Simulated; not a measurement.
Input

```yaml
crystal:
  lattice:
    - [3.4315615435, 0.0, 0.0]
    - [0.0, 3.4315615435, 0.0]
    - [0.0, 0.0, 3.4315615435]
  atoms:
    - { symbol: La, position: [0.0, 0.0, 0.0] }
hamiltonian:
  xc: lda
  pseudopotentials:
    kind: paw
    paw:
      La: "pseudopotentials/La.paw"
basis:
  ecutwfc: 420
  fft_grid_basis: typed
kpoints:
  mp_grid: { grid: [9, 9, 9], shift: [0, 0, 0] }
magnetization:
  spin_polarized: false
scf:
  occupations: { method: fermi_dirac, width: 0.1 }
relax:
  max_steps: 60
  f_tol: 0.01
  cell: {}
```

and its output:

```
Warning: the record states the generating functional pbe (its physics header spells it `PBE`), which answers neither for hamiltonian.xc's functional nor for the lda family's — results may be inconsistent (PPs are generated against a specific XC)
Engine: dft, aarch64-unknown-linux-gnu
Pseudopotentials: kind: paw
Pseudopotential: La, paw, valence charge 11, recommended cutoff 420 eV (normal) 
Functional definition: SPW92
  exchange = slater_x
  correlation = pw_c
Crystal: 1 atoms, lattice volume = 40.409 Å³
Basis set: ecut = 420 eV, 751 PW (Γ)
Bands: 10, of which v1, the nominal top of the filled ones, is band 6 counted from 1 (5 counted from 0)
Symmetry: 48 space group operations
Space group: Pm-3m (ITA 221), of the structure as read, at distance tolerance 3.4e-5 Å
k-points: 35 of 729
Non-local potential: La, projectors of the file, l = 0: 3, l = 1: 2, l = 2: 2, l = 3: 3
PAW form: soft (Blöchl's): semilocal exchange-correlation on the pseudo side does not see the compensation charge
PAW frozen core: La, regenerated for the run's functional, and the local potential with it (the file was generated under x = pbe(κ = 0.804, μ = 0.2195149727645171), c = pbe(β = 0.06672455060314922))
PAW one-centre angular grid: La, 590 points (default); XC on 64 Gauss nodes
Initial density: superposition of atomic densities (neutral atoms: chi_scale 0, normalization atom), corrected by the library's trained network
Initial wavefunctions: pseudopotential atomic-orbital guess
Functional: x = slater, c = lda
SCF iter   1: F=—  HF=-6075.587855 eV  |F-HF|=—  |Δ(HF+E_count)|=         —  Δρ=4.76e-3  dr2=7.56e-3  ethr=1.77e-3  ⟨swp⟩=4.0  Hψ=1652  notcnv=0
SCF iter   2: F=—  HF=-6075.585573 eV  |F-HF|=—  |Δ(HF+E_count)|=   2.28e-3  Δρ=2.08e-3  dr2=1.53e-3  ethr=6.87e-5  ⟨swp⟩=2.0  Hψ=980  notcnv=0
SCF iter   3: F=—  HF=-6075.585511 eV  |F-HF|=—  |Δ(HF+E_count)|=   6.22e-5  Δρ=4.13e-4  dr2=4.89e-5  ethr=1.39e-5  ⟨swp⟩=3.0  Hψ=692  notcnv=0
SCF iter   4: F=—  HF=-6075.585539 eV  |F-HF|=—  |Δ(HF+E_count)|=   2.82e-5  Δρ=8.56e-5  dr2=3.74e-6  ethr=4.44e-7  ⟨swp⟩=2.9  Hψ=606  notcnv=0
iter 5 did not close the SCF: its close was put off for the readings that it lacked (scf_convergence_deferred on its scf_iter line)
SCF iter   5: F=-6075.585538 eV  HF=-6075.585538 eV  |F-HF|=3.32e-10  |Δ(HF+E_count)|=   4.62e-7  Δρ=1.38e-5  dr2=3.28e-8  ethr=3.40e-8  ⟨swp⟩=2.5  Hψ=575  notcnv=0
SCF iter   6: F=-6075.585538 eV  HF=-6075.585538 eV  |F-HF|=1.91e-11  |Δ(HF+E_count)|=   1.77e-9  Δρ=8.45e-7  dr2=1.07e-10  ethr=2.98e-10  ⟨swp⟩=2.5  Hψ=1197  notcnv=0
SCF 1 converged in 6 iterations: F = -6075.585538 eV  dr2 = 1.07e-10
relax step   1: F+E_penalty+E_count = -6075.58553832 eV  Δ(F+E_penalty+E_count) = +0.000e0 eV  max|allowed force component| = 0.000e0 eV/Å  Δτ_max = 0.0000 Å  P = -4.773 GPa  Ω = 40.409 Å³  (6 SCF iters, dr2 threshold 1.00e-7 eV, accepted)
...
SCF iter   4: F=-6075.738918 eV  HF=-6075.738918 eV  |F-HF|=4.04e-10  |Δ(HF+E_count)|=   1.11e-7  Δρ=1.79e-6  dr2=4.37e-10  ethr=6.07e-10  ⟨swp⟩=4.7  Hψ=1142  notcnv=0
SCF 5 converged in 4 iterations: F = -6075.738918 eV  dr2 = 4.37e-10
relax step   5: F+E_penalty+E_count = -6075.73891761 eV  Δ(F+E_penalty+E_count) = -9.348e-5 eV  max|allowed force component| = 0.000e0 eV/Å  Δτ_max = 0.0000 Å  P = -0.010 GPa  Ω = 31.761 Å³  energy of the carried Pulay correction = +2.072e-4 eV  (4 SCF iters, dr2 threshold 6.67e-8 eV, accepted)
Initial wavefunctions: pseudopotential atomic-orbital guess (no wavefunctions were taken with the density)
iter 1 solved again at ethr=4.44e-8 eV; its pass at ethr=3.10e-3 eV (dr2=4.88e-6 eV) is discarded
SCF iter   1: F=—  HF=-6075.738740 eV  |F-HF|=—  |Δ(HF+E_count)|=         —  Δρ=5.10e-5  dr2=8.70e-8  ethr=4.44e-8  ⟨swp⟩=3.0  Hψ=2871  notcnv=0
SCF iter   2: F=—  HF=-6075.738739 eV  |F-HF|=—  |Δ(HF+E_count)|=   4.44e-7  Δρ=2.54e-5  dr2=2.09e-8  ethr=7.91e-10  ⟨swp⟩=1.3  Hψ=380  notcnv=0
SCF iter   3: F=—  HF=-6075.738739 eV  |F-HF|=—  |Δ(HF+E_count)|=   5.41e-8  Δρ=2.39e-6  dr2=2.06e-9  ethr=1.90e-10  ⟨swp⟩=2.6  Hψ=557  notcnv=0
SCF iter   4: F=—  HF=-6075.738739 eV  |F-HF|=—  |Δ(HF+E_count)|=  6.30e-10  Δρ=2.47e-7  dr2=1.48e-11  ethr=1.87e-11  ⟨swp⟩=2.5  Hψ=561  notcnv=0
SCF iter   5: F=-6075.738739 eV  HF=-6075.738739 eV  |F-HF|=9.09e-13  |Δ(HF+E_count)|=  6.37e-12  Δρ=5.28e-8  dr2=7.70e-13  ethr=1.00e-12  ⟨swp⟩=5.3  Hψ=1336  notcnv=0
SCF 6 converged in 5 iterations: F = -6075.738739 eV  dr2 = 7.70e-13
relax step   6: F+E_penalty+E_count = -6075.73873917 eV  Δ(F+E_penalty+E_count) = +1.784e-4 eV  max|allowed force component| = 0.000e0 eV/Å  Δτ_max = 0.0000 Å  P = -0.009 GPa  Ω = 31.761 Å³  stress off target by 9.14e-3 GPa  SCF on the basis re-selected at this cell (its energy is not comparable with the rows above)  (5 SCF iters)
basis re-selected at this cell: Δ(F+E_penalty+E_count) = +1.784e-4 eV, ΔP = +0.001 GPa vs the last step (what re-selecting the basis moved, of the pressure what is left beyond the Pulay correction that the steps carried, after the strain that the cell walked since its last selection, with what the two solves' SCF thresholds leave and, on support functions, any second-order correction that the steps lacked; it is no measure of the basis error at this ecutwfc). This SCF's stress stands 9.14e-3 GPa from its target on what of the cell is left free (relax.cell.stress_tol is 5.00e-2 GPa) and its largest allowed force component is 0.00e0 eV/Å (relax.f_tol is 1.00e-2 eV/Å): within both
SCF converged after 5 iterations
Free energy (F): -6075.738739 eV
Harris-Foulkes:  -6075.738739 eV  (|F-HF|=9.09e-13)
Internal energy: -6075.680482 eV  (E = F + TS)
E sigma→0 (E₀):  -6075.709610 eV
Entropy (-TS):   -0.058258 eV (-58.258 meV/atom)
Fermi energy:    12.759180 eV
--- Per-component energies (eV) ---
  E_band       = -25.768376
  E_kinetic    = 197.317328
  E_local      = -310.415573  (includes V_loc(G=0)·N_el)
  E_nonlocal   = 99.603215
  E_hartree    = 101.986795
  E_xc         = -139.768646
  E_vxc        = -149.327579  (∫ρ·V_xc dr)
  E_paw        = -5244.213357  (= ΣΔE_a)
  E_vpaw       = -66.919342  (= ΣTr[D̂ρ^β])
  E_aug_tail   = -0.000000  (compensation charges beyond the density's cutoff)
  E_ewald      = -780.512960
  E_core_change = 0.322716  (= ΣΔE_core)
  E_smearing   = -0.058258  (= −TS)
  E_closure    = -0.000000  (closes the sum)
  Σ components = -6075.738739   (vs F -6075.738739, Δ=0.00e0)
--- Forces (eV/Å), atoms counted from 1 ---
  atom   1  La     0.00000000     0.00000000    -0.00000000
  max |Σ_I F_I| component: 2.47e-32 eV/Å
--- Stress (GPa, compression-positive) ---
       -0.009135      -0.000000       0.000000
       -0.000000      -0.009135      -0.000000
        0.000000      -0.000000      -0.009135
  P = ⅓ Tr σ = -0.0091 GPa (-0.091 kbar)
--- Relaxed structure (5 steps of the walk, 5 accepted, 1 SCFs on fresh bases) ---
  F+E_penalty+E_count = -6075.73873917 eV   max|allowed force component| = 0.000e0 eV/Å   (the final SCF, on the basis selected at the relaxed cell)
  cell:  # Å, volume = 31.7611 Å³
    - [3.1668823377583637, -4.317292958668053e-33, -4.333342374871281e-34]
    - [-2.8407466679711732e-33, 3.1668823377583637, 6.419766481290786e-35]
    - [-9.46915555990391e-34, 6.419766481290786e-35, 3.1668823377583637]
  atoms:
    - { symbol: La, position: [0.0, 0.0, 0.0] }
```

Cost: the run behind this needed 3.1 s of wall time on 2 threads of Arm Neoverse V1. The host was shared, and the program was a development build.
